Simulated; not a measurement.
input.yaml

```yaml
crystal:
  lattice:
    - [4.0484325473, 0.0, 0.0]
    - [0.0, 4.0484325473, 0.0]
    - [0.0, 0.0, 4.0484325473]
  atoms:
    - { symbol: Sr, position: [0.0, 0.0, 0.0] }
hamiltonian:
  xc: revpbe
  pseudopotentials:
    kind: paw
    paw:
      Sr: "pseudopotentials/Sr.paw"
basis:
  ecutwfc: 420
  fft_grid_basis: typed
kpoints:
  mp_grid: { grid: [13, 13, 13], shift: [0, 0, 0] }
magnetization:
  spin_polarized: false
scf:
  occupations: { method: fermi_dirac, width: 0.1 }
output:
  stress: true
```

and its output:

```
Engine: dft, aarch64-unknown-linux-gnu
Pseudopotentials: kind: paw
Pseudopotential: Sr, paw, valence charge 10, recommended cutoff 420 eV (normal) 
Functional definition: revPBE
  parameter kappa = 1.245
  parameter beta = 0.06672455060314922
  exchange = pbe_x(kappa = kappa, mu = beta*pi^2/3)
  correlation = pbe_c(beta = beta)
Crystal: 1 atoms, lattice volume = 66.353 Å³
Basis set: ecut = 420 eV, 1309 PW (Γ)
Bands: 9, of which v1, the nominal top of the filled ones, is band 5 counted from 1 (4 counted from 0)
Symmetry: 48 space group operations
Space group: Pm-3m (ITA 221), of the structure as read, at distance tolerance 4.0e-5 Å
k-points: 84 of 2197
Non-local potential: Sr, projectors of the file, l = 0: 3, l = 1: 2, l = 2: 2
PAW form: soft (Blöchl's): semilocal exchange-correlation on the pseudo side does not see the compensation charge
PAW frozen core: Sr, regenerated for the run's functional, and the local potential with it (the file was generated under x = pbe(κ = 0.804, μ = 0.2195149727645171), c = pbe(β = 0.06672455060314922))
PAW one-centre angular grid: Sr, 110 points (default); XC on 64 Gauss nodes
Initial density: superposition of atomic densities (neutral atoms: chi_scale 0, normalization atom), corrected by the library's trained network
Initial wavefunctions: pseudopotential atomic-orbital guess
Functional: x = revpbe(κ = 1.245, μ = 0.2195149727645171), c = pbe(β = 0.06672455060314922)
SCF iter   1: F=—  HF=-3548.697982 eV  |F-HF|=—  |Δ(HF+E_count)|=         —  Δρ=1.75e-3  dr2=3.68e-3  ethr=1.77e-3  ⟨swp⟩=7.6  Hψ=6766  notcnv=0
SCF iter   2: F=—  HF=-3548.699120 eV  |F-HF|=—  |Δ(HF+E_count)|=   1.14e-3  Δρ=1.34e-3  dr2=2.31e-3  ethr=3.68e-5  ⟨swp⟩=2.2  Hψ=1677  notcnv=0
SCF iter   3: F=—  HF=-3548.699627 eV  |F-HF|=—  |Δ(HF+E_count)|=   5.06e-4  Δρ=4.78e-4  dr2=4.07e-4  ethr=2.31e-5  ⟨swp⟩=1.0  Hψ=756  notcnv=0
SCF iter   4: F=—  HF=-3548.699627 eV  |F-HF|=—  |Δ(HF+E_count)|=   3.09e-7  Δρ=2.14e-4  dr2=1.00e-5  ethr=4.07e-6  ⟨swp⟩=1.9  Hψ=871  notcnv=0
SCF iter   5: F=—  HF=-3548.699629 eV  |F-HF|=—  |Δ(HF+E_count)|=   2.60e-6  Δρ=2.85e-5  dr2=4.20e-7  ethr=1.00e-7  ⟨swp⟩=2.7  Hψ=1246  notcnv=0
SCF iter   6: F=-3548.699629 eV  HF=-3548.699629 eV  |F-HF|=3.35e-9  |Δ(HF+E_count)|=   1.09e-7  Δρ=5.43e-6  dr2=1.08e-8  ethr=1.00e-9  ⟨swp⟩=5.0  Hψ=2740  notcnv=0
SCF 1 converged in 6 iterations: F = -3548.699629 eV  dr2 = 1.08e-8
SCF converged after 6 iterations
Free energy (F): -3548.699629 eV
Harris-Foulkes:  -3548.699629 eV  (|F-HF|=3.35e-9)
Internal energy: -3548.651757 eV  (E = F + TS)
E sigma→0 (E₀):  -3548.675693 eV
Entropy (-TS):   -0.047872 eV (-47.872 meV/atom)
Fermi energy:    3.831124 eV
--- Per-component energies (eV) ---
  E_band       = -152.235060
  E_kinetic    = 240.530963
  E_local      = -836.700315  (includes V_loc(G=0)·N_el)
  E_nonlocal   = 201.983718
  E_hartree    = 220.315746
  E_xc         = -171.083777
  E_vxc        = -158.521741  (∫ρ·V_xc dr)
  E_paw        = -2699.058792  (= ΣΔE_a)
  E_vpaw       = -40.159343  (= ΣTr[D̂ρ^β])
  E_aug_tail   = -0.000001  (compensation charges beyond the density's cutoff)
  E_ewald      = -504.591312
  E_core_change = -0.047986  (= ΣΔE_core)
  E_smearing   = -0.047872  (= −TS)
  E_closure    = -0.000000  (closes the sum)
  Σ components = -3548.699629   (vs F -3548.699629, Δ=0.00e0)
--- Stress (GPa, compression-positive) ---
       -0.458545       0.000000       0.000000
       -0.000000      -0.458545       0.000000
        0.000000       0.000000      -0.458545
  P = ⅓ Tr σ = -0.4585 GPa (-4.585 kbar)
```

The revPBE equation of state behind this took 1.8 s (wall time) on 2 threads (processor not recorded). The program was a development build.
